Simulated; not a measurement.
**Si and B on the sites of diamond: ordering energies of Si₇B**

Computed with DFT PBE, scalar-relativistic, plane waves, PAW. All cells share a 420 eV cutoff and Γ-centred k meshes spaced about 0.3 Å⁻¹ or finer (0.25 for metals, 2π included). No spin polarisation.

These are static total energies at zero pressure. Each row is a relaxed arrangement of Si and B on shared sites of the diamond type. The column n gives the unlike atoms among the 4 nearest shared sites, averaged over those sites; energies count from the lowest row.

```csv
row,space group,source,atoms,n (of 4),V (Å³/atom),gap on mesh (eV),ΔE (meV/atom)
1,R-3m (No. 166),invented,16,0.75,18.23,0,50.4
2,P-4m2 (No. 115),invented,8,1.00,18.27,0,?
3,P-43m (No. 215),invented,8,1.00,18.23,0,0.0
```

The cell of row 2:

```cif
data_structure
_symmetry_space_group_name_H-M 'P-4m2'
_symmetry_Int_Tables_number 115
_cell_length_a 3.7015
_cell_length_b 3.7015
_cell_length_c 10.6689
_cell_angle_alpha 90.000
_cell_angle_beta 90.000
_cell_angle_gamma 90.000
_cell_volume 146.17
loop_
_atom_site_label
_atom_site_type_symbol
_atom_site_symmetry_multiplicity
_atom_site_Wyckoff_symbol
_atom_site_fract_x
_atom_site_fract_y
_atom_site_fract_z
_atom_site_occupancy
Si1 Si 1 d 0.00000 0.00000 0.50000 1
Si2 Si 2 g 0.00000 0.50000 0.36564 1
Si3 Si 2 g 0.00000 0.50000 0.90652 1
Si4 Si 2 f 0.50000 0.50000 0.76588 1
B1 B 1 a 0.00000 0.00000 0.00000 1
```

Task: Estimate the missing energy, and say where the row ranks.

Result: 18.7 meV/atom, above row 3 and below row 1. The energy falls with n on the whole, though n alone doesn't fix it. Rows 2 and 3 share n and still differ by 18.7 meV/atom, so farther pairs, strain or a change of electronic state count too. Row 2: Around Si on a site of symmetry -4m2 lie 4 Si at 2.34 Å; Si on a site of symmetry 2mm has 4 Si at 2.32–2.34 Å; around Si on a second site of symmetry 2mm lie 2 B at 2.10 Å and 2 Si at 2.38 Å; around B lie 4 Si at 2.10 Å; 1 more site not described.

For metals, differences of a few meV/atom aren't resolved. Only small cells were tried. Some candidate types were left out of the draw beforehand, so a known form may be missing.

Wall time of the runs, where recorded: PBE cell relaxation (6 runs, 8 to 16 atoms), 4 to 51 s each on one thread; PBE phonon run, 24 s on 3 threads. They ran on AMD EPYC 9R45 (Zen 5). Launch command of the longest: `dft run input.yaml --threads 1 --pin off --max-ram 2560MiB --backend cpu --events-out ev --progress --plain --runs-dir out`. Each time covers all that its run computed. The hosts were shared, and the program was a development build.
